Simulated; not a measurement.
Theory: DFT PBE, scalar-relativistic, plane waves, PAW. Cutoff 420 eV, Γ-centred meshes of about 0.25 Å⁻¹ or finer for metals and 0.3 Å⁻¹ for insulators (2π included), Gaussian smearing. No spin polarisation.

Temperature and zero-point effects are left out.

Two forms of Mg2BeS3 were relaxed alike.

A.

```
CELL_PARAMETERS angstrom
-1.89319 5.75025 2.74714
1.89319 -5.75025 2.74714
1.89319 5.75025 -2.74714
ATOMIC_POSITIONS crystal
Mg 0.33661 0.99832 0.33829
Mg 0.66004 0.99832 0.66171
Be 0.99394 0.99394 0.00000
S 0.92940 0.77727 0.15214
S 0.62513 0.77727 0.84786
S 0.20488 0.70488 0.50000
```

B.

```
CELL_PARAMETERS angstrom
3.30337 -5.80728 0.00000
3.30337 5.80728 0.00000
-2.02168 0.00000 6.21046
ATOMIC_POSITIONS crystal
Mg 0.41407 0.58347 0.50022
Mg 0.58347 0.41407 0.00022
Mg 0.24225 0.75859 0.99939
Mg 0.75859 0.24225 0.49939
Be 0.91963 0.07431 0.99489
Be 0.07431 0.91963 0.49489
S 0.04018 0.17156 0.34609
S 0.57256 0.74333 0.89270
S 0.17156 0.04018 0.84609
S 0.74333 0.57256 0.39270
S 0.34535 0.88471 0.39171
S 0.88471 0.34535 0.89171
```

Task: Which form is favoured at zero pressure, and by what margin per atom?

Result: B is lower, by 9 meV/atom. A has Mg and Be ordered on zinc blende sites, space group Imm2 (No. 44), 19.9 Å³/atom and a gap of 3.37 eV on its mesh; B has Mg and Be ordered on zinc blende sites, space group Cc (No. 9), 19.9 Å³/atom and a gap of 3.44 eV. In A, around Mg lie 4 S at 2.44–2.46 Å; around Be lie 4 S at 2.12–2.22 Å; S on a site of symmetry m has 1 Be at 2.12 Å and 3 Mg at 2.44–2.46 Å; 1 more site not described. In B, Mg on its first site has 4 S at 2.44–2.49 Å; around Be lie 4 S at 2.13–2.19 Å; S on its first site is surrounded by 2 Be at 2.16–2.19 Å and 2 Mg at 2.47–2.49 Å; 3 more sites not described. Both come from trial cells of a structure search, whose lowest cell (Cmc2_1, 19.8 Å³/atom) lies 19 meV/atom below the lower of the two.

Kohn–Sham gaps at this level usually fall short of measured ones. With atoms moved at random, A and B came back. Some types were kept out of the candidates beforehand, so the set may lack a known form.

Cost: 3 of the runs behind this (PBE cell relaxation; inputs of 6 to 12 atoms) needed 91 s to 1.7 min of wall time each, on one thread of Intel Xeon Platinum 8259CL (Skylake/Cascade Lake). Launch command: `dft run input.yaml --threads 1 --pin off --max-ram 2560MiB --backend cpu --events-out ev --progress --plain --runs-dir out`. The hosts were shared, so the times are rough. The program was a development build.
